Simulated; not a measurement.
**NiO, rocksalt type: two electronic states of one cell**

Aim: solve NiO, rocksalt type (a borrowed structure type, volume estimated) from each of its saved states, at one geometry and mesh, and see which is lowest and how they differ.

Program: an electronic-structure code. Level of theory: DFT, PBE, with U_eff = 5.37 eV on Ni d, plane waves, PAW. These are calculated values, not measurements.

### 1 The cell

It takes space group Fm-3m (No. 225, cubic). Conventional cell: a = 4.117 Å, b = 4.117 Å, c = 4.117 Å, α = 90.00°, β = 90.00°, γ = 90.00°. Around Ni (site symmetry m-3m) lie 6 O at 2.06 Å. O (site symmetry m-3m) is surrounded by 6 Ni at 2.06 Å.

Coordinates:

```
Ni O
1.0
     4.11694    2.05847    2.05847
     2.05847    4.11694    2.05847
     2.05847    2.05847    4.11694
Ni O
2 2
Direct
  0.00000 0.00000 0.00000
  0.50000 0.50000 0.50000
  0.25000 0.25000 0.25000
  0.75000 0.75000 0.75000
```

The states: A, Ni1 up, Ni2 up (collinear spin); B, Ni1 up, Ni2 down (collinear spin). Each run reads its own saved solution as saved_state.

### 2 State A: the run

The input, input.yaml:

```yaml
crystal:
  lattice:
    - [4.11693583, 2.05846792, 2.05846792]
    - [2.05846792, 4.11693583, 2.05846792]
    - [2.05846792, 2.05846792, 4.11693583]
  atoms:
    - { symbol: Ni, position: [0.0, 0.0, 0.0], spin: 2.0 }
    - { symbol: Ni, position: [0.5, 0.5, 0.5], spin: 2.0 }
    - { symbol: O, position: [0.25, 0.25, 0.25] }
    - { symbol: O, position: [0.75, 0.75, 0.75] }
kpoints:
  mp_grid: { grid: [7, 7, 7], shift: [0, 0, 0] }
magnetization:
  spin_polarized: true
scf:
  occupations: { method: fermi_dirac }
  lower_state_search: "off"
  max_iter: 200
hamiltonian:
  pseudopotentials: { kind: paw }
  xc: pbe
  hubbard:
    projectors: all-electron-ortho-atomic
    sites: [{ species: Ni, l: d, u_eff: 5.37 }]
basis:
  ecutwfc: 420
  fft_grid_basis: typed
output:
  forces: true
  stress: true
  eigenvalues: true
  bader: true
  populations: true
  elf: true
  write_potential: true
  volumetric_format: npy
  dos:
    e_range: [-12, 8]
    de: 0.05
    projected: { site_lists: { Ni: [Ni], O: [O] } }
checkpoint:
  read: saved_state
```

Standard output:

```text
Warning: checkpoint.read: basis.xc_grid differs: saved 1, current 2 (points along each axis for each point of the dense box; where the key is left out runs that use forces, runs that use the stress, dielectric runs by a finite field, finite-displacement phonons, runs of phonons.displacement_patterns under a GGA or a meta-GGA, phonons by method: dfpt, dielectric runs by the response, runs on support functions, runs on PAW files under a meta-GGA or a hybrid on one, runs at kind: all_electron or under a hybrid on a GGA, runs under a text's formulas of a gradient, and runs on PAW files that evaluate rPW86 or Becke's exchange or LYP's correlation can take a finer level, which can go by the root key accuracy; a number is taken as typed: the saved number, typed, holds this deck to the state's level, where the deck is accepted there); the SCF iterates at this deck's level from the saved density; a trajectory continued from that state goes on on another energy surface; basis.xc_grid: 1, typed and accepted, keeps it on the saved one
Warning: RAYON_NUM_THREADS=1 ignored (pool sized by the plan → 1); use --threads N
Ni: projections on atomic orbitals take those of the free atom [Ne] 3s2 3p6 3d8 4s2, of charge +0.00 (hamiltonian.pseudopotentials.projection_atoms); the dataset's partial waves leave at most 1.6e-6 of an orbital's norm unspanned inside its sphere
O: projections on atomic orbitals take those of the free atom [He] 2s2 2p4, of charge +0.00 (hamiltonian.pseudopotentials.projection_atoms); the dataset's partial waves leave at most 1.9e-8 of an orbital's norm unspanned inside its sphere
Engine: dft, x86_64-unknown-linux-gnu
Pseudopotentials: kind: paw
Pseudopotential: Ni, paw, valence charge 18, recommended cutoff 420 eV (normal), Ni.paw
Pseudopotential: O, paw, valence charge 6, recommended cutoff 420 eV (normal), O.paw
Functional definition: PBE
  parameter kappa = 0.804
  parameter beta = 0.06672455060314922
  exchange = pbe_x(kappa = kappa, mu = beta*pi^2/3)
  correlation = pbe_c(beta = beta)
Crystal: 4 atoms, lattice volume = 34.889 Å³
Basis set: ecut = 420 eV, 675 PW (Γ), exchange–correlation on 72×72×72 points (8 copies of the dense FFT grid, shifted against one another)
Bands: 32, of which v1, the nominal top of the filled ones, is band 24 counted from 1 (23 counted from 0)
Symmetry: 24 space group operations
Space group: Fm-3m (ITA 225), of the structure as read, at distance tolerance 3.3e-5 Å
Magnetic group: BNS 225.116 (UNI 1618), of the structure as read, at distance tolerance 3.3e-5 Å
k-points: 44 of 343
Non-local potential: Ni, projectors of the file, l = 0: 3, l = 1: 2, l = 2: 3, l = 3: 1
Non-local potential: O, projectors of the file, l = 0: 2, l = 1: 2, l = 2: 1
PAW form: soft (Blöchl's): semilocal exchange-correlation on the pseudo side does not see the compensation charge
PAW one-centre angular grid: Ni, 590 points (default); XC on 64 Gauss nodes
PAW one-centre angular grid: O, 110 points (default); XC on 64 Gauss nodes
Initial density: read from a saved state, or passed on in memory by an earlier SCF of this step, an earlier step, the calling program or the single point that the run made first
Starting moments: Σ|m| = 4 μB on 2 of 4 sites; this step starts from the density that it was given
Initial wavefunctions: pseudopotential atomic-orbital guess
Functional: x = pbe(κ = 0.804, μ = 0.2195149727645171), c = pbe(β = 0.06672455060314922)
iter 1 solved again at ethr=8.70e-5 eV; its pass at ethr=3.10e-3 eV (dr2=4.18e-2 eV) is discarded
SCF iter   1: F=—  HF=-12808.257962 eV  |F-HF|=—  |Δ(HF+E_count)|=         —  Δρ=4.68e-2 (↑6.05e-3 ↓4.68e-2)  dr2=4.16e-2  dr2_m=1.92e-1  M=4.000 μB ∫|m|=4.047 μB  β_m=1.00  ethr=8.70e-5  ⟨swp⟩=1.1  Hψ=13231  notcnv=0
preconditioner: auto → none  [insulator: Δε(μ)=1.855 eV  Ē_g=15.201 eV  σ=0.100 eV  W_gap=1.00  n_scr=16 (ndim 8)  ℏωp=35.6 eV  f_vac=0.010  D(μ)=0.00/eV (n_scr^D=0)  ε∞_Penn≈6.5]
SCF iter   2: F=—  HF=-12809.075304 eV  |F-HF|=—  |Δ(HF+E_count)|=   8.17e-1  Δρ=1.63e-2 (↑1.63e-2 ↓1.52e-2)  dr2=1.88e-2  dr2_m=5.14e-4  M=4.000 μB ∫|m|=4.018 μB  β_m=1.00  ethr=8.66e-5  ⟨swp⟩=2.6  Hψ=5426  notcnv=0
SCF iter   3: F=—  HF=-12809.337456 eV  |F-HF|=—  |Δ(HF+E_count)|=   2.62e-1  Δρ=5.69e-3 (↑5.69e-3 ↓5.44e-3)  dr2=3.00e-3  dr2_m=8.67e-5  M=4.000 μB ∫|m|=4.016 μB  β_m=1.00  ethr=3.92e-5  ⟨swp⟩=2.0  Hψ=4770  notcnv=0
SCF iter   4: F=—  HF=-12809.392861 eV  |F-HF|=—  |Δ(HF+E_count)|=   5.54e-2  Δρ=7.24e-4 (↑7.24e-4 ↓6.65e-4)  dr2=1.27e-4  dr2_m=5.75e-6  M=4.000 μB ∫|m|=4.015 μB  β_m=0.30  ethr=6.25e-6  ⟨swp⟩=2.0  Hψ=4914  notcnv=0
SCF iter   5: F=—  HF=-12809.393715 eV  |F-HF|=—  |Δ(HF+E_count)|=   8.54e-4  Δρ=2.55e-4 (↑2.55e-4 ↓2.26e-4)  dr2=2.46e-5  dr2_m=2.56e-6  M=4.000 μB ∫|m|=4.015 μB  β_m=0.30  ethr=2.64e-7  ⟨swp⟩=2.0  Hψ=4036  notcnv=0
Mixer restart at iter 5: flushing history
spin-set hold released at iteration 5 (site moments contracting): the magnetisation degrees of freedom join the quasi-Newton model from the next iteration; the mixer history was flushed
SCF iter   6: F=—  HF=-12809.393735 eV  |F-HF|=—  |Δ(HF+E_count)|=   2.01e-5  Δρ=1.86e-4 (↑1.86e-4 ↓1.60e-4)  dr2=1.30e-5  dr2_m=1.51e-6  M=4.000 μB ∫|m|=4.015 μB  β_m=0.65  ethr=5.13e-8  ⟨swp⟩=1.0  Hψ=2816  notcnv=0
SCF iter   7: F=—  HF=-12809.393762 eV  |F-HF|=—  |Δ(HF+E_count)|=   2.65e-5  Δρ=7.39e-5 (↑3.58e-5 ↓7.39e-5)  dr2=2.36e-6  dr2_m=1.79e-7  M=4.000 μB ∫|m|=4.015 μB  β_m=0.53  ethr=2.70e-8  ⟨swp⟩=2.0  Hψ=4048  notcnv=0
SCF iter   8: F=-12809.393761 eV  HF=-12809.393761 eV  |F-HF|=7.13e-8  |Δ(HF+E_count)|=   5.81e-7  Δρ=1.87e-5 (↑1.87e-5 ↓7.47e-6)  dr2=8.66e-8  dr2_m=3.00e-8  M=4.000 μB ∫|m|=4.015 μB  ethr=2.08e-10  ⟨swp⟩=6.8  Hψ=18400  notcnv=0
the search or the solves at the SCF's close seem to have found levels that the self-consistency loop had missed (the run counts 1). By its estimate they hold under 1e-12 electrons; where the run keeps them, the occupations were computed again with them
SCF 1 converged in 8 iterations: F = -12809.393761 eV  dr2 = 8.66e-8
SCF converged after 8 iterations
Magnetization: 4.0000 μB (26.0000 up, 22.0000 down)
Absolute magnetization: 4.0131 μB (∫|ρ↑−ρ↓|, with the PAW one-centre terms)
Spin contamination: 0.0029 ħ² per cell (⟨S²⟩ above its minimum at these occupations)
Per-site moments (μB) at R_I (Å): [(1.694585677691799, 0.8491180139062501), (1.6945856776917982, 0.8491180139062493), (0.22927294358927366, 0.8491180139062501), (0.22927294358927405, 0.8491180139062493)]
Free energy (F): -12809.393761 eV
Harris-Foulkes:  -12809.393761 eV  (|F-HF|=7.13e-8)
Internal energy: -12809.393744 eV  (E = F + TS)
E sigma→0 (E₀):  -12809.393753 eV
Entropy (-TS):   -0.000016 eV (-0.004 meV/atom)
Fermi energy:    15.696104 eV
--- Per-component energies (eV) ---
  E_band       = -667.923491
  E_kinetic    = 904.494875
  E_local      = -7829.352657  (includes V_loc(G=0)·N_el)
  E_nonlocal   = 1381.398310
  E_hartree    = 3221.643374
  E_xc         = -313.560539
  E_vxc        = -402.345064  (∫ρ·V_xc dr)
  E_hubbard    = 1.450867  (on-site DFT+U / exact-exchange correction)
  E_vhub       = -41.524279  (the Hubbard potential's part of the band-sum identity)
  E_paw        = -3579.121243  (= ΣΔE_a)
  E_vpaw       = -1123.890356  (= ΣTr[D̂ρ^β])
  E_aug_tail   = 0.006165  (compensation charges beyond the density's cutoff)
  E_ewald      = -6596.352896
  E_smearing   = -0.000016  (= −TS)
  E_closure    = 0.000000  (closes the sum)
  Σ components = -12809.393761   (vs F -12809.393761, Δ=0.00e0)
--- Forces (eV/Å), atoms counted from 1 ---
  atom   1  Ni    -0.00000000     0.00000000    -0.00000000
  atom   2  Ni    -0.00000000     0.00000000    -0.00000000
  atom   3  O      0.00000000     0.00000000     0.00000000
  atom   4  O      0.00000000     0.00000000     0.00000000
  max |Σ_I F_I| component: 9.26e-29 eV/Å
--- Stress (GPa, compression-positive) ---
       23.933471      -0.002051      -0.002051
       -0.002051      23.933471      -0.002051
       -0.002051      -0.002051      23.933471
  P = ⅓ Tr σ = 23.9335 GPa (239.335 kbar)
--- Band table (eV; the first three rows and the last of 88) ---
  k-point 0 ↑: bands = ["-89.8259", "-89.8237", "-50.2223", "-50.1914", "-50.1914", "-50.1867", "-50.1866", "-50.1866", "-5.0436", "-3.4480", "6.1532", "7.1839", "7.1839", "8.7405", "8.7405", "9.4168", "9.4168", "9.4168", "10.1143", "10.1143", "11.5138", "12.6713", "12.6713", "12.6713", "14.7734", "14.7734", "17.2010", "21.0389", "25.9320", "29.5410", "29.5410", "33.2499"]
  k-point 1 ↑: bands = ["-89.8253", "-89.8231", "-50.2200", "-50.1963", "-50.1925", "-50.1920", "-50.1881", "-50.1878", "-4.8118", "-3.4774", "6.4929", "7.2857", "7.4285", "8.1780", "8.6473", "9.1880", "9.4478", "9.4532", "9.9931", "10.1297", "11.4595", "12.0835", "12.8273", "13.0681", "13.7078", "14.5061", "18.4922", "22.2296", "25.5823", "28.1113", "30.0877", "30.5835"]
  k-point 2 ↑: bands = ["-89.8241", "-89.8221", "-50.2137", "-50.2072", "-50.2040", "-50.1947", "-50.1917", "-50.1912", "-4.2570", "-3.5066", "7.0737", "7.2573", "7.5163", "8.0078", "8.3298", "8.5725", "9.5469", "9.7254", "9.7652", "10.1990", "11.4841", "11.5602", "11.9916", "13.0644", "13.5451", "13.9176", "20.7329", "24.2208", "24.8355", "26.4553", "27.9983", "29.8642"]
  k-point 43 ↓: bands = ["-87.6051", "-87.6050", "-48.0426", "-48.0400", "-48.0289", "-48.0260", "-48.0254", "-48.0230", "-3.8410", "-3.7284", "8.6290", "8.9570", "9.5637", "10.1168", "10.3000", "10.7113", "11.1741", "11.6811", "11.9833", "12.7777", "12.9023", "13.1552", "17.1139", "17.1741", "17.7923", "18.6353", "21.3798", "21.3921", "27.8143", "28.2972", "29.6237", "30.3212"]
Occupation matrices written to <dir>
--- Löwdin populations: 4 sites ---
  site symbol       q [e]    m [muB]
     0     Ni     16.8028     1.6929
     1     Ni     16.8028     1.6929
     2      O      7.0784     0.3024
     3      O      7.0784     0.3024
  spilling = 0.004949 (of n_electrons = 48.000000)
--- Bader charges: 4 sites ---
  site symbol  charge [e]  shift [e]    m [muB]
     0     Ni      1.2592     0.0052     1.7452
     1     Ni      1.2592     0.0052     1.7452
     2      O     -1.2592     0.0052     0.2548
     3      O     -1.2592     0.0052     0.2548
  estimated error of the sums over rays = 3.6e-4 e
```

Wall time 45 s (1 thread of an x86-64 CPU, shared host); peak memory 0.47 GiB.

### 3 What state A looks like

Counts of states in windows (eV from the Fermi level; tetrahedra), total and projected:

```tsv
from	to	total	up	down	Ni d	O p
-9.0	-8.0	3.21	2.77	0.44	1.87	1.12
-8.0	-7.0	4.01	2.80	1.21	2.39	1.42
-7.0	-6.0	2.52	0.87	1.65	1.77	0.67
-6.0	-5.0	5.21	3.44	1.78	4.58	0.54
-5.0	-4.0	4.42	2.04	2.38	2.49	1.71
-4.0	-3.0	5.10	1.46	3.65	2.47	2.43
-3.0	-2.0	2.12	1.22	0.89	0.53	1.53
-2.0	-1.0	1.26	1.26	0.00	0.28	0.96
-1.0	0.0	0.01	0.01	0.00	0.00	0.00
0.0	1.0	0.01	0.00	0.01	0.01	0.00
1.0	2.0	1.73	0.00	1.73	1.55	0.09
2.0	3.0	1.86	0.03	1.84	1.43	0.30
3.0	4.0	0.55	0.07	0.49	0.32	0.13
4.0	5.0	0.21	0.13	0.09	0.01	0.05
```

On the mesh the valence top lies at -0.92 eV and the conduction bottom at 0.80 eV on this scale.

By element, from the tables in the log (a charge is positive for electrons lost): Löwdin charges also hold the electrons that the projection spills.

```tsv
element	atoms	Bader charge (e)	Bader volume (Å³)	Löwdin charge (e)	Bader moment, size (μB)
Ni	2	+1.26	8.1	+1.20	1.75
O	2	-1.26	9.4	-1.08	0.25
```

Löwdin charges rest on a small set of atomic orbitals that misses 0.5 % of the electrons, so they need not add up to the cell's charge and can differ from Bader's even in sign.

Eigenvalues of the corrected shells' occupation matrices:

```tsv
atom	shell	spin	eigenvalues
Ni1	d	up	1.00 1.00 1.00 1.00 1.00
Ni1	d	down	0.15 0.15 1.00 1.00 1.00
Ni2	d	up	1.00 1.00 1.00 1.00 1.00
Ni2	d	down	0.15 0.15 1.00 1.00 1.00
```

The main site moments: Ni1 up, Ni2 up.

[end of part 1 of 2]
